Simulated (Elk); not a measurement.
## Band table of a virtual crystal with nuclear charges 50.10, 34.00

```
cell (Å)
  0.0000 2.6454 2.6454
  2.6454 0.0000 2.6454
  2.6454 2.6454 0.0000
atom  nuclear charge  fractional position
  1  50.10  0.0000 0.0000 0.0000
  2  34.00  0.5000 0.5000 0.5000
```

This is a prototype cell at a chosen volume, and whether it is the ground state is a separate question.

All numbers are PBE results (scalar-relativistic) from Elk 11.2.3 (with local patches), with a Γ-centred 10×10×10 k mesh, Fermi–Dirac smearing of 0.054 eV, R·Kmax = 7.5, lmax = 8, sphere radii Z=50.10 2.37, Se 2.37 bohr, no spin polarisation. Methods: all-electron APW+lo with Dirac cores.

This run: nuclear charges 50.1 and 34.

Fractional nuclear charges stand for the mean of neighbouring elements (virtual-crystal approximation).

Spin–orbit coupling is left out of the bands (the Dirac cores keep it), which matters for the heavy atoms. Elk's basis wasn't converged run by run.

Path points, in fractions of the reciprocal vectors: Γ (0.000, 0.000, 0.000), X (0.500, 0.000, 0.500), U (0.625, 0.250, 0.625), K (0.375, 0.375, 0.750), L (0.500, 0.500, 0.500), W (0.500, 0.250, 0.750). The distance column jumps between branches of the path. Levels in eV from the Fermi level; bands 6 to 21, counted from the lowest band of the run. The gap is zero.

```
# k(1/Å) point b6 b7 b8 b9 b10 b11 b12 b13 b14 b15 b16 b17 b18 b19 b20 b21
0.000 Γ -23.35 -23.35 -23.32 -23.32 -23.32 -18.00 -4.18 -4.18 -4.18 -4.13 4.53 4.53 4.53 5.05 5.05 5.05
0.170 - -23.35 -23.34 -23.32 -23.32 -23.32 -17.91 -5.52 -4.33 -4.33 -2.59 3.48 3.95 4.30 4.30 5.73 5.73
0.339 - -23.37 -23.34 -23.32 -23.30 -23.30 -17.64 -6.66 -4.73 -4.73 -1.11 1.38 3.02 4.32 4.32 7.00 7.00
0.509 - -23.40 -23.33 -23.33 -23.29 -23.29 -17.19 -7.57 -5.25 -5.25 -1.92 1.83 2.20 4.69 4.69 8.62 8.62
0.679 - -23.44 -23.34 -23.32 -23.27 -23.27 -16.59 -8.27 -5.76 -5.76 -3.89 1.55 3.79 5.31 5.31 9.28 10.48
0.848 - -23.48 -23.34 -23.31 -23.25 -23.25 -15.91 -8.82 -6.18 -6.18 -5.59 1.08 5.81 6.08 6.08 10.00 12.38
1.018 - -23.51 -23.35 -23.31 -23.24 -23.24 -15.29 -9.23 -6.74 -6.45 -6.45 0.80 6.78 6.78 7.43 10.77 13.31
1.188 X -23.52 -23.35 -23.31 -23.23 -23.23 -15.03 -9.42 -7.14 -6.55 -6.55 0.71 7.09 7.09 8.11 11.20 13.18
1.328 - -23.52 -23.35 -23.31 -23.24 -23.23 -15.02 -9.35 -7.98 -6.46 -5.73 0.96 6.50 6.83 7.83 11.87 12.13
1.467 - -23.50 -23.34 -23.32 -23.25 -23.24 -15.02 -9.14 -8.98 -6.21 -4.77 1.69 5.30 6.20 7.13 10.80 12.48
1.607 U -23.48 -23.34 -23.33 -23.26 -23.25 -15.08 -9.79 -8.80 -5.81 -3.92 2.64 4.01 5.65 6.27 9.58 11.56
2.335 K -23.48 -23.34 -23.33 -23.26 -23.25 -15.08 -9.79 -8.80 -5.81 -3.92 2.64 4.01 5.65 6.27 9.58 11.56
2.492 - -23.45 -23.35 -23.30 -23.28 -23.26 -15.29 -10.30 -8.28 -5.20 -3.02 2.66 2.94 5.28 6.22 8.37 10.37
2.650 - -23.42 -23.37 -23.29 -23.29 -23.27 -15.72 -10.31 -7.62 -4.50 -2.10 1.53 2.24 4.39 7.33 8.18 9.18
2.807 - -23.39 -23.38 -23.31 -23.28 -23.28 -16.27 -9.87 -6.87 -3.85 -1.08 0.81 1.35 3.69 6.46 8.10 10.43
2.964 - -23.37 -23.37 -23.31 -23.29 -23.28 -16.83 -9.10 -6.08 -3.52 0.05 0.44 0.77 3.23 5.75 7.17 9.53
3.122 - -23.37 -23.36 -23.32 -23.30 -23.30 -17.32 -8.07 -5.33 -3.61 -0.54 1.34 1.48 3.08 5.21 6.41 7.62
3.279 - -23.35 -23.35 -23.32 -23.31 -23.31 -17.69 -6.86 -4.71 -3.88 -1.60 2.69 2.72 3.31 4.83 5.83 6.16
3.437 - -23.35 -23.35 -23.32 -23.32 -23.32 -17.92 -5.53 -4.32 -4.10 -2.82 3.91 3.96 4.15 4.60 5.28 5.41
3.594 Γ -23.35 -23.35 -23.32 -23.32 -23.32 -18.00 -4.18 -4.18 -4.18 -4.13 4.53 4.53 4.53 5.05 5.05 5.05
3.766 - -23.35 -23.35 -23.32 -23.32 -23.32 -17.91 -5.70 -4.17 -4.17 -2.75 3.71 4.08 4.08 4.95 4.95 5.19
3.937 - -23.35 -23.35 -23.32 -23.30 -23.30 -17.64 -7.27 -4.12 -4.12 -1.66 2.81 2.88 2.88 5.12 5.48 5.48
4.109 - -23.36 -23.36 -23.32 -23.29 -23.29 -17.21 -8.78 -4.04 -4.04 -1.10 1.73 1.73 2.23 5.44 6.39 6.39
4.280 - -23.38 -23.38 -23.32 -23.28 -23.28 -16.68 -10.12 -3.92 -3.92 -1.01 0.79 0.79 1.89 6.43 7.62 7.62
4.451 - -23.39 -23.39 -23.32 -23.27 -23.27 -16.17 -11.13 -3.80 -3.80 -1.11 0.16 0.16 1.70 7.86 9.08 9.08
4.623 L -23.39 -23.39 -23.32 -23.27 -23.27 -15.94 -11.53 -3.75 -3.75 -1.16 -0.06 -0.06 1.63 8.86 10.16 10.16
4.763 - -23.39 -23.39 -23.31 -23.26 -23.26 -15.89 -11.46 -4.39 -3.98 -0.72 -0.62 0.33 2.52 8.19 9.75 10.62
4.903 - -23.41 -23.38 -23.31 -23.27 -23.26 -15.73 -11.25 -5.51 -4.67 -1.17 -0.30 1.59 3.95 7.28 8.63 11.03
5.043 - -23.43 -23.37 -23.30 -23.28 -23.26 -15.51 -10.89 -6.59 -5.68 -1.35 0.07 3.10 4.90 7.01 7.63 11.44
5.183 - -23.45 -23.36 -23.30 -23.29 -23.25 -15.26 -10.40 -7.46 -6.75 -1.34 0.47 4.20 4.72 7.31 7.82 12.04
5.323 - -23.46 -23.35 -23.30 -23.29 -23.24 -15.05 -9.82 -8.05 -7.72 -1.28 0.84 4.32 4.35 8.11 8.54 12.77
5.462 W -23.47 -23.35 -23.30 -23.30 -23.24 -14.98 -9.41 -8.26 -8.26 -1.24 1.00 4.20 4.20 8.77 8.77 13.17
5.611 - -23.48 -23.34 -23.32 -23.27 -23.23 -14.98 -9.24 -8.74 -7.70 -2.35 2.23 2.88 5.59 8.06 9.66 13.04
5.759 - -23.50 -23.34 -23.32 -23.25 -23.23 -15.00 -9.11 -8.75 -7.15 -3.98 1.77 4.20 6.87 7.53 10.73 12.62
5.908 - -23.52 -23.35 -23.31 -23.24 -23.23 -15.02 -9.34 -7.96 -6.72 -5.48 0.99 6.10 7.20 7.78 11.83 12.03
6.056 X -23.52 -23.35 -23.31 -23.23 -23.23 -15.03 -9.42 -7.14 -6.55 -6.55 0.71 7.09 7.09 8.11 11.20 13.18
```

Run time: the Elk run behind this (2 atoms in its input) took 18 s (wall time) on one thread of Intel Xeon 6975P-C (Granite Rapids). The command was `OMP_NUM_THREADS=1 elk`. The host was shared with other jobs.
